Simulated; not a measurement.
# BaTe (Pm-3m, relaxed from a PbO start): a single-point run

Wanted: a converged single-point run for BaTe (Pm-3m, relaxed from a PbO start), and a check of what comes out. The structure is shown as the input types it.

Program: an electronic-structure code. Level of theory: DFT PBE, scalar-relativistic, plane waves, PAW. These are calculated values, not measurements.

1 further run of the same task is left out (it didn't finish). Runs told in other sessions of the task aren't counted.

### 1 The starting structure

The structure is cubic, space group Pm-3m (No. 221). Conventional cell: a = 4.244 Å, b = 4.244 Å, c = 4.244 Å, α = 90.00°, β = 90.00°, γ = 90.00°. Around Ba (site symmetry m-3m) lie 8 Te at 3.67 to 3.68 Å. Te (site symmetry m-3m) has 8 Ba at 3.67 to 3.68 Å in its first shell of neighbours.

As a file:

```
CELL_PARAMETERS angstrom
6.00144 0.00000 0.00000
0.00000 6.00144 0.00000
0.00000 0.00000 4.24363
ATOMIC_POSITIONS crystal
Ba 0.50000 0.00000 0.49995
Ba 0.00000 0.50000 0.50005
Te 0.00000 0.00000 0.00000
Te 0.50000 0.50000 0.00000
```

### 2 The calculation

File input.yaml:

```yaml
crystal:
  lattice:
    - [6.0014404072, 0.0, 0.0]
    - [0.0, 6.0014404072, 0.0]
    - [0.0, 0.0, 4.2436295593]
  atoms:
    - { symbol: Ba, position: [0.5, 0.0, 0.4999515426] }
    - { symbol: Ba, position: [0.0, 0.5, 0.5000484574] }
    - { symbol: Te, position: [0.0, 0.0, 0.0] }
    - { symbol: Te, position: [0.5, 0.5, 0.0] }
basis:
  ecutwfc: 420
  ecutrho_ratio: 4
kpoints:
  mp_grid: { grid: [6, 6, 8] }
hamiltonian:
  xc: pbe
scf:
  occupations: { method: gaussian, width: 0.05 }
  mixing: { algorithm: broyden, beta: 1.0, ndim: 1, preconditioner: none }
  max_iter: 60
output:
  forces: true
  stress: true
```

Started as:

```console
$ dft run input.yaml --threads 2 --pin off --max-ram 2662MiB --backend cpu --events-out ev --progress --plain --runs-dir out
```

What happens when this is run?

The run converged and reported no error. That alone doesn't make the input a sound one.

The suspect setting: scf.mixing.algorithm is broyden; scf.mixing.beta is 1.0; scf.mixing.ndim is 1; scf.mixing.preconditioner is none. The risk: mixing too aggressive. Here it converged all the same; such a setting changes the road, not the converged state. Several mixing settings were changed at once, so this run can't tell how much each is to blame.

The test: delete scf.mixing.algorithm, scf.mixing.beta, scf.mixing.ndim and scf.mixing.preconditioner (the default then holds).

Timing: of two timed runs behind this (inputs of 4 atoms), the shorter needed 7.1 s of wall time and the longer 42 s, on 2 threads of Arm Neoverse V2. For example: PBE single point, 42 s. The hosts were shared with other jobs. The program was a development build.
